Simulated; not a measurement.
ZnCd₃Te₄: stable or not

It was reached by relaxing an invented guess, and it needn't be the stable form of this composition.

Level of theory: DFT PBE, scalar-relativistic, plane waves, PAW. Plane waves to 420 eV, a 6×6×2 mesh through Γ for the 8-atom cell and 0.02 eV Gaussian smearing; no spin polarisation.

```
Zn Cd Te
1.0
     4.59589    0.00000    0.00000
     0.00000    4.59589    0.00000
     0.00000    0.00000   13.06046
Zn Cd Te
1 3 4
Direct
  0.00000 0.00000 0.00000
  0.50000 0.50000 0.75896
  0.00000 0.00000 0.50000
  0.50000 0.50000 0.24105
  0.50000 0.00000 0.62949
  0.00000 0.50000 0.37051
  0.50000 0.00000 0.11099
  0.00000 0.50000 0.88901
```

Energies over the elements count from the elements' standard structures at the same level, with no fitted energy shifts.

Question: These tests were run: energy against the elements; phonons on a 2×2×1 q mesh. What do they show?

Answer:

| test | result |
| --- | --- |
| energy against the elements | −0.456 eV/atom |
| phonons on a 2×2×1 q mesh | no imaginary mode on the mesh, but the interpolation dips to 14i cm⁻¹ between its points |

It fails none of these tests outright. Whether a mixture of other phases lies lower isn't tested here. Undecided within the accuracy: phonons on a 2×2×1 q mesh.

Spin–orbit coupling, which can matter for Te, is left out. The reference form of Te is held partly by dispersion forces, which this level lacks. The run for the phonons used a 6×6×2 k mesh.

Wall times, where recorded: PBE single point (8 atoms), 2.9 s; PBE cell relaxation (8 atoms), 15 s; PBE phonon run, 13 min. They ran on 4 threads of Intel Xeon 6975P-C (Granite Rapids). Launch command: `dft run input.yaml --threads 4 --pin off --max-ram 8192MiB --backend cpu --events-out ev --progress --plain --runs-dir out`. Each time covers all that its run computed. The hosts were shared with other jobs. The program was a development build.
